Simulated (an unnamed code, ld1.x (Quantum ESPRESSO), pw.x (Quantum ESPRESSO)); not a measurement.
zirconium: does the TM potential hold in the solid?

- Element: Zr (Z = 40)
- Generator: ld1.x (Quantum ESPRESSO) 7.5
- Type: norm-conserving Troullier–Martins (Kleinman–Bylander form)
- Functional: PBE
- Relativity: scalar-relativistic
- Frozen core: [Kr]
- Valence charge: 4
- Reference configuration: 4d2 5s2 5p0
- Partial waves: 5p (bound, empty): rc 2.95 bohr; 4d (bound): rc 2.60 bohr; 5s (bound): rc 2.50 bohr
- Local potential: the s channel
- Core correction: none

Atomic tests: cutoffs needed: 25 Ry and 30 Ry (the cutoffs (Ry, on a coarse ladder) from which the occupation-weighted sum of valence levels, in a spherical-Bessel basis at the reference potential, stays within 10 and 1 mRy of its value at 400 Ry); ghost test: no extra level below or beside the all-electron valence levels (p, d, s, f tested) (spherical-Bessel basis up to 400 Ry, 20 bohr box); largest excitation error: +294 meV (all-electron minus pseudo) for 4d1 5s0 5p0, out of 7 test configurations.

Crystal test: bcc Zr in pw.x 7.5, no spin, 13³ k-points, Fermi–Dirac smearing 0.01 Ry, cutoffs 40/160 Ry. The reference is all-electron LAPW (unnamed code) with the same functional, mesh and smearing; V0 and B0 come from Birch–Murnaghan fits to the pressures at five volumes. Errors are pseudo minus all-electron; Δ is the rms difference of the E(V) curves that follow from these fits, minima aligned, over ±6 % about the mean V0. Mesh and smearing are coarse, so the numbers serve the comparison and aren't converged zero-temperature values; the lattice is a test structure that the element need not adopt.

```tsv
V (Å³/atom)	P all-electron (GPa)	P pseudo (GPa)
21.920	4.41	11.18
22.497	1.91	8.22
23.074	-0.34	5.55
23.651	-2.37	3.14
24.228	-4.19	0.96
```

All-electron: a0 = 3.582 Å (V0 = 22.98 Å³/atom), B0 = 86.4 GPa.

Pseudopotential: mean pressure error (GPa): +5.92. The pressure does not cross zero within the volumes sampled, so no fit is given. This is a poor potential for the solid.

**Question.** At the middle volume, how do free energy and pressure move when the wave cutoff is lowered (ecutrho kept at four times it)?

**Answer.**

| cutoff (Ry) | shift of F (meV/atom) | shift of P (GPa) |
| --- | --- | --- |
| 18 | +673.6 | -17.48 |
| 24 | +45.6 | -2.24 |
| 32 | +3.6 | +0.02 |

Input at the middle volume:

```
&control
  calculation='scf', prefix='x', pseudo_dir='./', outdir='./tmp', tstress=.true., disk_io='low'
/
&system
  ibrav=0, nat=1, ntyp=1, ecutwfc=40, ecutrho=160, nbnd=9,
  occupations='smearing', smearing='fd', degauss=0.01
/
&electrons
  conv_thr=1e-09, mixing_beta=0.4, electron_maxstep=70
/
ATOMIC_SPECIES
Zr 1.0 Zr.UPF
CELL_PARAMETERS angstrom
  -1.79344322 1.79344322 1.79344322
  1.79344322 -1.79344322 1.79344322
  1.79344322 1.79344322 -1.79344322
ATOMIC_POSITIONS crystal
Zr 0.0000 0.0000 0.0000
K_POINTS automatic
13 13 13 0 0 0
```

```bash
pw.x < Zr.scf.in > Zr.scf.out
```

Lines of the output:

```
Message from routine setup:
     using ibrav=0 with symmetry is DISCOURAGED, use correct ibrav instead
     lattice parameter (alat)  =       5.8701  a.u.
     unit-cell volume          =     155.7111 (a.u.)^3
     number of electrons       =         4.00
     number of Kohn-Sham states=            9
     kinetic-energy cutoff     =      40.0000  Ry
     charge density cutoff     =     160.0000  Ry
     scf convergence threshold =      1.0E-09
     Exchange-correlation= PBE
     number of k points=    84  Fermi-Dirac smearing, width (Ry)=  0.0100
     iteration #  1     ecut=    40.00 Ry     beta= 0.40
     total energy              =      -6.03057459 Ry
     estimated scf accuracy    <       0.00355013 Ry
     iteration #  2     ecut=    40.00 Ry     beta= 0.40
     total energy              =      -6.03042114 Ry
     estimated scf accuracy    <       0.00083985 Ry
     iteration #  3     ecut=    40.00 Ry     beta= 0.40
     total energy              =      -6.03054302 Ry
     estimated scf accuracy    <       0.00001388 Ry
     iteration #  4     ecut=    40.00 Ry     beta= 0.40
     total energy              =      -6.03054705 Ry
     estimated scf accuracy    <       0.00000451 Ry
     iteration #  5     ecut=    40.00 Ry     beta= 0.40
     total energy              =      -6.03054700 Ry
     estimated scf accuracy    <       0.00000365 Ry
     iteration #  6     ecut=    40.00 Ry     beta= 0.40
     total energy              =      -6.03054738 Ry
     estimated scf accuracy    <       0.00000005 Ry
     iteration #  7     ecut=    40.00 Ry     beta= 0.40
     total energy              =      -6.03054739 Ry
     estimated scf accuracy    <          5.1E-09 Ry
     iteration #  8     ecut=    40.00 Ry     beta= 0.40
     the Fermi energy is     8.1222 ev
!    total energy              =      -6.03054739 Ry
     estimated scf accuracy    <          8.5E-10 Ry
     smearing contrib. (-TS)   =      -0.00844182 Ry
     The total energy is F=E-TS. E is the sum of the following terms:
     one-electron contribution =       4.65940089 Ry
     hartree contribution      =       0.03639091 Ry
     xc contribution           =      -2.12749699 Ry
     ewald contribution        =      -8.59040038 Ry
     convergence has been achieved in   8 iterations
          total   stress  (Ry/bohr**3)                   (kbar)     P=       55.50
```

The run at the middle volume (84 k-points, 8 iterations) took about 4.8 s on one core of a shared host (Neoverse-V2, 192 threads, 1485 GiB, load 70).
